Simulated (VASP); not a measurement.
# NiO (R-3m) in VASP: a series of runs

One crystal, NiO, is run at these levels: PBE; tasks: relaxation of cell and atoms.

Program: VASP 6.6.1. These are calculated values, not measurements. Logs are shortened: lines on timing, memory, paths and dates and some standing lists are left out, and cuts for length are marked.

### Step 1. The structure

Symmetry: R-3m, No. 166, trigonal system. The conventional cell has a = 2.876 Å, b = 2.876 Å, c = 6.992 Å, α = 90.00°, β = 90.00°, γ = 120.00°. Ni (site symmetry -3m) is surrounded by 6 O at 2.03 Å. O (site symmetry -3m) is surrounded by 6 Ni at 2.03 Å.

The cell was built by a generator and needn't be a form met in nature.

### Step 2. Relaxation of cell and atoms, PBE

Contents of INCAR:

```
  PREC = Accurate
  ENCUT = 520
  EDIFF = 1E-7
  ISMEAR = 0
  SIGMA = 0.02
  LREAL = F
  LASPH = T
  NELM = 100
  ALGO = Fast
  ISIF = 3
  LWAVE = F
  LCHARG = F
  GGA = PE
  IBRION = 2
  NSW = 80
  EDIFFG = -0.002
```

Contents of KPOINTS:

```
Automatic mesh
0
Gamma
  15 15 15
```

Contents of POSCAR:

```
NiO
1.0
    1.4381403700      0.8303107300      2.3308059600
   -1.4381403700      0.8303107300      2.3308059600
    0.0000000000     -1.6606214600      2.3308059600
Ni O
1 1
Direct
    1.0000000000      0.0000000000      0.0000000000
    0.5000000000      0.5000000000      0.5000000000
```

Potentials or basis: VASP PAW PBE potentials, release 64 (Ni, O).

Command:

```bash
$ cat potpaw_PBE.64/Ni/POTCAR potpaw_PBE.64/O/POTCAR > POTCAR
$ mpirun -np 1 vasp_std > vasp.out
```

OUTCAR:

```text
PREC = Accurate
   ENCUT = 520
   EDIFF = 1E-7
   ISMEAR = 0
   LREAL = F
   LASPH = T
   NELM = 100
   ISIF = 3
   GGA = PE
   IBRION = 2
   NSW = 80
   EDIFFG = -0.002

 ion  position               nearest neighbor table
   1  0.000  0.000  0.000-   2 2.03   2 2.03   2 2.03   2 2.03   2 2.03   2 2.03
   2  0.500  0.500  0.500-   1 2.03   1 2.03   1 2.03   1 2.03   1 2.03   1 2.03

  LATTYP: Found a trigonal (rhomboedric) cell.
 ALAT       =     2.8618735219
 COS(alpha) =     0.4949531374

  Lattice vectors:

 A1 = (   1.4381403700,   0.8303107300,   2.3308059600)
 A2 = (  -1.4381403700,   0.8303107300,   2.3308059600)
 A3 = (   0.0000000000,  -1.6606214600,   2.3308059600)

Analysis of symmetry for initial positions (statically):
=====================================================================
 Subroutine PRICEL returns:
 Original cell was already a primitive cell.

 Routine SETGRP: Setting up the symmetry group for a
 trigonal (rhombohedral) supercell.

 Subroutine GETGRP returns: Found 12 space group operations
 (whereof 12 operations were pure point group operations)
 out of a pool of 12 trial point group operations.

The static configuration has the point symmetry D_3d.

Analysis of symmetry for dynamics (positions and initial velocities):
=====================================================================
 Subroutine PRICEL returns:
 Original cell was already a primitive cell.

 Routine SETGRP: Setting up the symmetry group for a
 trigonal (rhombohedral) supercell.

 Subroutine GETGRP returns: Found 12 space group operations
 (whereof 12 operations were pure point group operations)
 out of a pool of 12 trial point group operations.

The dynamic configuration has the point symmetry D_3d.

 Subroutine INISYM returns: Found 12 space group operations
 (whereof 12 operations are pure point group operations),
 and found     1 'primitive' translations

----------------------------------------------------------------------------------------

                                     Primitive cell

  volume of cell :      16.6993

  direct lattice vectors                    reciprocal lattice vectors
     1.438140370  0.830310730  2.330805960     0.347671208  0.200728066  0.143012048
    -1.438140370  0.830310730  2.330805960    -0.347671208  0.200728066  0.143012048
     0.000000000 -1.660621460  2.330805960     0.000000000 -0.401456131  0.143012048

[... 106 lines left out ...]
  Thomas-Fermi vector in A             =   2.708911
   LORBIT       =      0    0 simple, 1 ext, 2 COOP (PROOUT), +10 PAW based schemes
   GGA     = PE    functional components
   LHFCALC =     F    Hartree Fock is set to
   AEXX    =    0.0000 exact exchange contribution
   IVDW    =     0    specifies the selected vdW correction
   LEPSILON=     F    determine dielectric tensor
   LRPA    =     F    only Hartree local field effects (RPA)
 conjugate gradient relaxation of ions
 non-spin polarized calculation
 RMM-DIIS sequential band-by-band and
 Gauss-broadening in eV      SIGMA  =   0.02
  energy-cutoff  :      520.00
  volume of cell :       16.70
 maximum number of plane-waves:       462
 NGX is ok and might be reduce to    24
   NGX = 11   NGY = 11   NGZ = 11

--------------------------------------- Ionic step        1  -------------------------------------------

 number of electron      16.0000002 magnetization

 Free energy of the ion-electron system (eV)
  ---------------------------------------------------
  ext. energy  EPLUGINS =         0.00000000
  ---------------------------------------------------
  free energy    TOTEN  =       -11.30607173 eV

  energy without entropy =      -11.30531257  energy(sigma->0) =      -11.30569215

------------------------ aborting loop because EDIFF is reached ----------------------------------------

  FORCE on cell =-STRESS in cart. coord.  units (eV):
  Direction    XX          YY          ZZ          XY          YZ          ZX
  --------------------------------------------------------------------------------------
  -------------------------------------------------------------------------------------
  Total        1.9304644      1.9304644      1.9770450      0.0000000     -0.0000000     -0.0000000
  in kB      185.2136907    185.2136908    189.6827544      0.0000000     -0.0000000     -0.0000000
  external PRESSURE =     186.7033786 kB  Pullay stress =       0.0000000 kB
[... 275 lines left out ...]
--------------------------------------- Ionic step        9  -------------------------------------------

 number of electron      15.9999996 magnetization

 Free energy of the ion-electron system (eV)
  ---------------------------------------------------
  ext. energy  EPLUGINS =         0.00000000
  ---------------------------------------------------
  free energy    TOTEN  =       -11.37699772 eV

  energy without entropy =      -11.37635728  energy(sigma->0) =      -11.37667750

 E-fermi :   8.0688     XC(G=0): -12.7561

 val. band max:        8.0596126460   @ k =  -0.4667   0.4000   0.1333
 cond. band min:       8.0731735038   @ k =  -0.2667  -0.4667   0.0667
 fundamental gap:      0.0135608577
 Fermi energy:         8.0687886611

 k-point     1 :       0.0000    0.0000    0.0000
  band No.  band energies     occupation
      1     -12.5178      2.00000
      2       4.8835      2.00000
      3       4.8835      2.00000
      4       4.8865      2.00000
      5       6.1512      2.00000
      6       6.1512      2.00000
      7       6.1531      2.00000
      8       6.4842      2.00000
      9       6.4842      2.00000
     10       9.7491      0.00000
     11      25.9323      0.00000
     12      27.2372      0.00000
[... 331 lines left out ...]
 k-point    24 :       0.2000    0.1333    0.0000
  band No.  band energies     occupation
      1     -12.0999      2.00000
      2       2.4920      2.00000
      3       4.0174      2.00000
      4       4.0996      2.00000
      5       5.9871      2.00000
      6       6.5958      2.00000
      7       6.8497      2.00000
      8       7.0244      2.00000
      9       7.6741      2.00000
     10      12.0696      0.00000
     11      22.4787      0.00000
     12      24.3637      0.00000

 [... further k-points ...]

------------------------ aborting loop because EDIFF is reached ----------------------------------------

  FORCE on cell =-STRESS in cart. coord.  units (eV):
  Direction    XX          YY          ZZ          XY          YZ          ZX
  --------------------------------------------------------------------------------------
  -------------------------------------------------------------------------------------
  Total        0.0019661      0.0019661      0.0014571      0.0000000     -0.0000000      0.0000000
  in kB        0.1750154      0.1750154      0.1297073      0.0000000     -0.0000000      0.0000000
  external PRESSURE =       0.1599127 kB  Pullay stress =       0.0000000 kB
[... 17 lines left out ...]
  FREE ENERGIE OF THE ION-ELECTRON SYSTEM (eV)
  ---------------------------------------------------
  free  energy   TOTEN  =       -11.3769977220 eV

  energy  without entropy=      -11.3763572803  energy(sigma->0) =      -11.37667750

 reached required accuracy - stopping structural energy minimisation
```

OSZICAR:

```text
N       E                     dE             d eps       ncg     rms          rms(c)
DAV:   1     0.858221912268E+02    0.85822E+02   -0.81938E+03  8648   0.175E+03
DAV:   2    -0.793078724956E+01   -0.93753E+02   -0.84093E+02  8688   0.302E+02
DAV:   3    -0.133655963502E+02   -0.54348E+01   -0.52131E+01  9288   0.826E+01
[... 90 lines left out ...]
RMM:   4    -0.113770014188E+02    0.22581E-04   -0.31065E-05  8297   0.805E-02    0.167E-02
RMM:   5    -0.113769980338E+02    0.33850E-05   -0.59272E-06  8268   0.379E-02    0.520E-03
RMM:   6    -0.113769979341E+02    0.99684E-07   -0.33639E-06  8550   0.248E-02    0.283E-03
RMM:   7    -0.113769977464E+02    0.18768E-06   -0.70172E-07  7546   0.137E-02    0.121E-03
RMM:   8    -0.113769977220E+02    0.24430E-07   -0.16543E-07  5216   0.411E-03
   9 F= -.11376998E+02 E0= -.11376678E+02  d E =-.868593E-05
```

CONTCAR:

```text
NiO
   1.00000000000000
     1.4710058520860805    0.8492856249464495    2.4011076961701567
    -1.4710058520860805    0.8492856249464495    2.4011076961701567
    -0.0000000000000000   -1.6985712498928991    2.4011076961701567
  Ni              O
     1     1
Direct
     0.0000000000000000    0.0000000000000000    0.0000000000000000
     0.5000000000000000    0.5000000000000000    0.5000000000000000

  0.00000000E+00  0.00000000E+00  0.00000000E+00
  0.00000000E+00  0.00000000E+00  0.00000000E+00
```

Wall time 4.7 min (1 thread of Intel Xeon Platinum 8259CL at 2.50GHz (Skylake/Cascade Lake), shared host); peak memory 0.22 GiB.

What came out:

* Free energy: -11.3770 eV
* Relaxed volume: 9.00 Å³/atom
* Relaxed cell: a = 2.941 Å, b = 2.941 Å, c = 2.941 Å, α = 60.02°, β = 60.02°, γ = 60.02°
* Space group after relaxing (to 0.05 Å): Fm-3m (No. 225)
* Energy gained by relaxing: 35.5 meV/atom
* Ionic steps: 9
* Pressure after relaxing: 0.0 GPa
* Band gap on the k mesh: none (metal or under the smearing width)

The path:
```csv
step,energy change (eV),largest force (eV/Å),pressure (GPa),volume (Å³)
1,0.0000,0.0000,18.67,16.70
2,-0.0261,0.0000,-11.66,19.16
3,-0.0708,0.0000,-0.15,18.01
4,-0.0708,0.0000,0.23,17.98
5,-0.0708,0.0000,0.23,17.98
6,-0.0709,0.0000,0.16,17.98
7,-0.0709,0.0000,0.17,17.98
8,-0.0709,0.0000,-0.32,18.02
9,-0.0709,0.0000,0.02,18.00
```

Final structure:
```
Ni O
1.0
     1.47101    0.84929    2.40111
    -1.47101    0.84929    2.40111
     0.00000   -1.69857    2.40111
Ni O
1 1
Direct
  0.00000 0.00000 0.00000
  0.50000 0.50000 0.50000
```

Caveat: the run has no spin polarisation; semilocal functionals often make such compounds metallic where correlation or magnetic order opens a gap, which also shifts bond lengths. Spin polarisation is off, so any magnetic state and its effect on volume and gap are missing.

### Step 3. Relaxation of cell and atoms, PBE

This run uses another cell than the first one, of 9.00 Å³/atom, 1.078 times its volume.

INCAR is that of step 2.

KPOINTS is that of step 2.

Contents of POSCAR:

```
NiO                                     
1.0
    1.4710058521      0.8492856249      2.4011076962
   -1.4710058521      0.8492856249      2.4011076962
   -0.0000000000     -1.6985712499      2.4011076962
  Ni              O             
     1     1
Direct
     0.0000000000000000    0.0000000000000000    0.0000000000000000
     0.5000000000000000    0.5000000000000000    0.5000000000000000
```

Potentials or basis: VASP PAW PBE potentials, release 64 (Ni, O).

Command:

```bash
$ cat potpaw_PBE.64/Ni/POTCAR potpaw_PBE.64/O/POTCAR > POTCAR
$ mpirun -np 1 vasp_std > vasp.out
```

OUTCAR:

```text
PREC = Accurate
   ENCUT = 520
   EDIFF = 1E-7
   ISMEAR = 0
   LREAL = F
   LASPH = T
   NELM = 100
   ISIF = 3
   GGA = PE
   IBRION = 2
   NSW = 80
   EDIFFG = -0.002

 ion  position               nearest neighbor table
   1  0.000  0.000  0.000-   2 2.08   2 2.08   2 2.08   2 2.08   2 2.08   2 2.08
   2  0.500  0.500  0.500-   1 2.08   1 2.08   1 2.08   1 2.08   1 2.08   1 2.08

  LATTYP: Found a trigonal (rhomboedric) cell.
 ALAT       =     2.9411668532
 COS(alpha) =     0.4997127085

  Lattice vectors:

 A1 = (   1.4710058521,   0.8492856249,   2.4011076962)
 A2 = (  -1.4710058521,   0.8492856249,   2.4011076962)
 A3 = (   0.0000000000,  -1.6985712499,   2.4011076962)

Analysis of symmetry for initial positions (statically):
=====================================================================
 Subroutine PRICEL returns:
 Original cell was already a primitive cell.

 Routine SETGRP: Setting up the symmetry group for a
 trigonal (rhombohedral) supercell.

 Subroutine GETGRP returns: Found 12 space group operations
 (whereof 12 operations were pure point group operations)
 out of a pool of 12 trial point group operations.

The static configuration has the point symmetry D_3d.

Analysis of symmetry for dynamics (positions and initial velocities):
=====================================================================
 Subroutine PRICEL returns:
 Original cell was already a primitive cell.

 Routine SETGRP: Setting up the symmetry group for a
 trigonal (rhombohedral) supercell.

 Subroutine GETGRP returns: Found 12 space group operations
 (whereof 12 operations were pure point group operations)
 out of a pool of 12 trial point group operations.

The dynamic configuration has the point symmetry D_3d.

 Subroutine INISYM returns: Found 12 space group operations
 (whereof 12 operations are pure point group operations),
 and found     1 'primitive' translations

[... 136 lines left out ...]

 number of electron      15.9999996 magnetization

 Free energy of the ion-electron system (eV)
  ---------------------------------------------------
  ext. energy  EPLUGINS =         0.00000000
  ---------------------------------------------------
  free energy    TOTEN  =       -11.37922704 eV

  energy without entropy =      -11.37858663  energy(sigma->0) =      -11.37890683

------------------------ aborting loop because EDIFF is reached ----------------------------------------

  FORCE on cell =-STRESS in cart. coord.  units (eV):
  Direction    XX          YY          ZZ          XY          YZ          ZX
  --------------------------------------------------------------------------------------
  -------------------------------------------------------------------------------------
  Total        0.0140593      0.0140593      0.0177310      0.0000000     -0.0000000      0.0000000
  in kB        1.2515352      1.2515352      1.5783858      0.0000000     -0.0000000      0.0000000
  external PRESSURE =       1.3604854 kB  Pullay stress =       0.0000000 kB
[... 275 lines left out ...]
--------------------------------------- Ionic step        9  -------------------------------------------

 number of electron      15.9999997 magnetization

 Free energy of the ion-electron system (eV)
  ---------------------------------------------------
  ext. energy  EPLUGINS =         0.00000000
  ---------------------------------------------------
  free energy    TOTEN  =       -11.37923232 eV

  energy without entropy =      -11.37859261  energy(sigma->0) =      -11.37891247

 E-fermi :   8.0552     XC(G=0): -12.7511

 val. band max:        8.0460165274   @ k =  -0.4667   0.4000   0.1333
 cond. band min:       8.0597711089   @ k =  -0.2667  -0.4667   0.0667
 fundamental gap:      0.0137545814
 Fermi energy:         8.0552476031

 k-point     1 :       0.0000    0.0000    0.0000
  band No.  band energies     occupation
      1     -12.5238      2.00000
      2       4.8743      2.00000
      3       4.8743      2.00000
      4       4.8765      2.00000
      5       6.1410      2.00000
      6       6.1410      2.00000
      7       6.1424      2.00000
      8       6.4733      2.00000
      9       6.4733      2.00000
     10       9.7307      0.00000
     11      25.9164      0.00000
     12      27.2179      0.00000
[... 331 lines left out ...]
 k-point    24 :       0.2000    0.1333    0.0000
  band No.  band energies     occupation
      1     -12.1061      2.00000
      2       2.4846      2.00000
      3       4.0093      2.00000
      4       4.0908      2.00000
      5       5.9770      2.00000
      6       6.5846      2.00000
      7       6.8382      2.00000
      8       7.0126      2.00000
      9       7.6609      2.00000
     10      12.0514      0.00000
     11      22.4618      0.00000
     12      24.3422      0.00000

 [... further k-points ...]

------------------------ aborting loop because EDIFF is reached ----------------------------------------

  FORCE on cell =-STRESS in cart. coord.  units (eV):
  Direction    XX          YY          ZZ          XY          YZ          ZX
  --------------------------------------------------------------------------------------
  -------------------------------------------------------------------------------------
  Total       -0.0008674     -0.0008674      0.0021389     -0.0000000     -0.0000000      0.0000000
  in kB       -0.0771456     -0.0771456      0.1902359     -0.0000000     -0.0000000      0.0000000
  external PRESSURE =       0.0119816 kB  Pullay stress =       0.0000000 kB
[... 17 lines left out ...]
  FREE ENERGIE OF THE ION-ELECTRON SYSTEM (eV)
  ---------------------------------------------------
  free  energy   TOTEN  =       -11.3792323238 eV

  energy  without entropy=      -11.3785926081  energy(sigma->0) =      -11.37891247

 reached required accuracy - stopping structural energy minimisation
```

OSZICAR:

```text
N       E                     dE             d eps       ncg     rms          rms(c)
DAV:   1     0.888087372596E+02    0.88809E+02   -0.82205E+03  8540   0.172E+03
DAV:   2    -0.752671166820E+01   -0.96335E+02   -0.86116E+02  8640   0.302E+02
DAV:   3    -0.134966316646E+02   -0.59699E+01   -0.57089E+01  9384   0.851E+01
DAV:   4    -0.135669806381E+02   -0.70349E-01   -0.70257E-01  9056   0.937E+00
[... 60 lines left out ...]
DAV:   1    -0.113792361158E+02   -0.34799E-05   -0.65592E-05  8828   0.138E-01    0.142E-02
RMM:   2    -0.113792330427E+02    0.30731E-05   -0.11620E-05  8398   0.510E-02    0.849E-03
RMM:   3    -0.113792326941E+02    0.34866E-06   -0.32594E-06  8371   0.241E-02    0.483E-03
RMM:   4    -0.113792323896E+02    0.30447E-06   -0.44223E-07  7039   0.971E-03    0.188E-03
RMM:   5    -0.113792323238E+02    0.65847E-07   -0.91750E-08  4592   0.472E-03
   9 F= -.11379232E+02 E0= -.11378912E+02  d E =0.286233E-06
```

CONTCAR:

```text
NiO
   1.00000000000000
     1.4713773202049365    0.8495000921105448    2.4019677294953743
    -1.4713773202049365    0.8495000921105448    2.4019677294953743
    -0.0000000000000000   -1.6990001843211506    2.4019677294953867
  Ni              O
     1     1
Direct
     0.0000000000000000    0.0000000000000000    1.0000000000000000
     0.5000000000000000    0.5000000000000000    0.5000000000000000

  0.00000000E+00  0.00000000E+00  0.00000000E+00
  0.00000000E+00  0.00000000E+00  0.00000000E+00
```

Run time: 3 min. Hardware: 1 thread of Intel Xeon Platinum 8259CL at 2.50GHz (Skylake/Cascade Lake), shared host; peak memory 0.21 GiB.

What came out:

```yaml
Free_energy: -11.3792 eV
Relaxed_volume: 9.01 Å³/atom
Relaxed_cell: a = 2.942 Å, b = 2.942 Å, c = 2.942 Å, α = 60.01°, β = 60.01°, γ = 60.01°
Space_group_after_relaxing_to_0.05_Å: Fm-3m (No. 225)
Energy_gained_by_relaxing: 0.0 meV/atom
Ionic_steps: 9
Pressure_after_relaxing: 0.0 GPa
Band_gap_on_the_k_mesh: none (metal or under the smearing width)
```

Final structure:
```xyz
2
Lattice="1.4714 0.8495 2.4020 -1.4714 0.8495 2.4020 0.0000 -1.6990 2.4020" Properties=species:S:1:pos:R:3 pbc="T T T"
Ni    0.0000   -1.6990    2.4020
O     0.0000    0.0000    3.6030
```

Caveat: the run has no spin polarisation; semilocal functionals often make such compounds metallic where correlation or magnetic order opens a gap, which also shifts bond lengths. With open d or f shells a metallic result of PBE can be an artefact of self-interaction; +U or a hybrid may open a gap.
